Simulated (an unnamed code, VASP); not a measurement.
# Two plane-wave programs on Zr4B

Contents of INCAR:

```
PREC = Accurate
ENCUT = 600
EDIFF = 1E-6
ISMEAR = 0
SIGMA = 0.1
LREAL = False
LASPH = True
NELM = 80
ALGO = Normal
ISIF = 3
LWAVE = False
LCHARG = False
GGA = PE
IBRION = 2
NSW = 90
EDIFFG = -0.04
```

KPOINTS

```
regular mesh
0
Gamma
  4 4 4
```

Contents of POSCAR:

```
Zr4B
1.0
    4.1945384200      0.0000000000      0.0000000000
    0.0000000000      4.1945384200      0.0000000000
    0.0000000000      0.0000000000      4.1945384200
Zr B
4 1
Direct
    0.5000000000      0.0000000000      0.0000000000
    0.0000000000      0.5000000000      0.0000000000
    0.0000000000      0.0000000000      0.5000000000
    0.5000000000      0.5000000000      0.5000000000
    0.0000000000      0.0000000000      0.0000000000
```

Input for the unnamed code:

```yaml
crystal:
  lattice:
    - [4.19453842, 0.0, 0.0]
    - [0.0, 4.19453842, 0.0]
    - [0.0, 0.0, 4.19453842]
  atoms:
    - { symbol: Zr, position: [0.5, 0.0, 0.0] }
    - { symbol: Zr, position: [0.0, 0.5, 0.0] }
    - { symbol: Zr, position: [0.0, 0.0, 0.5] }
    - { symbol: Zr, position: [0.5, 0.5, 0.5] }
    - { symbol: B, position: [0.0, 0.0, 0.0] }
basis:
  ecutwfc: 420
kpoints:
  mp_grid: { grid: [4, 4, 4] }
hamiltonian:
  xc: pbe
scf:
  occupations: { method: gaussian, width: 0.1 }
  lower_state_search: "off"
output:
  forces: true
  stress: true
  eigenvalues: true
relax:
  adjacent_minimum: "off"
  f_tol: 0.04
  max_steps: 70
  cell: { stress_tol: 0.4 }
```

Change from the starting cell: species swapped into the Co4N type (Pm-3m, No. 221).

Alike in both runs: task relaxation of cell and atoms; functional PBE; k mesh 4 × 4 × 4; occupations gaussian, width 0.1 eV; no spin polarisation.

|  | VASP | unnamed code |
| --- | --- | --- |
| version | VASP 6.6.1 | unnamed code |
| potentials or method | VASP PAW PBE potentials, release 64 (Zr_sv, B) | scalar-relativistic, plane waves, PAW |
| plane-wave cutoff (eV) | 600 | 420 |
| valence electrons in the cell | 51 | 51 |

|  | VASP | unnamed code | unnamed code less VASP |
| --- | --- | --- | --- |
| gap on the k mesh at the Fermi level, each at its own relaxed structure (eV) | none | none | - |
| relaxed volume (Å³/atom) | 20.76 | 20.68 | -0.075 |
| relaxed cell length with the largest relative difference (Å) | 4.699 | 4.694 | -0.0057 |
| energy change over the relaxation (meV/atom) | -971 | -968 | +2.7 |

A gap of «none» marks a metal or a gap that the smearing closes.

Caveats: the k mesh is coarse (spacing up to 0.37 Å⁻¹), so the values aren't converged; the volume moved by over 15 % (VASP).

Run times:

|  | unnamed code | VASP |
| --- | --- | --- |
| wall time | 12 s | not given |
| run on | 1 thread | 1 core |
| processor | Intel Xeon Platinum 8259CL (Skylake/Cascade Lake) | Intel Xeon 6975P-C (Granite Rapids) |
| launch command | `dft run input.yaml --threads 1 --pin off --max-ram 2560MiB --backend cpu --events-out ev --progress --plain --runs-dir out` | `mpirun -np 1 vasp_std > vasp.out` |

Each time is that of a single run on a host shared with other jobs, which can slow it. The unnamed code's time covers its whole relaxation, of 6 steps. The unnamed code was a development build.
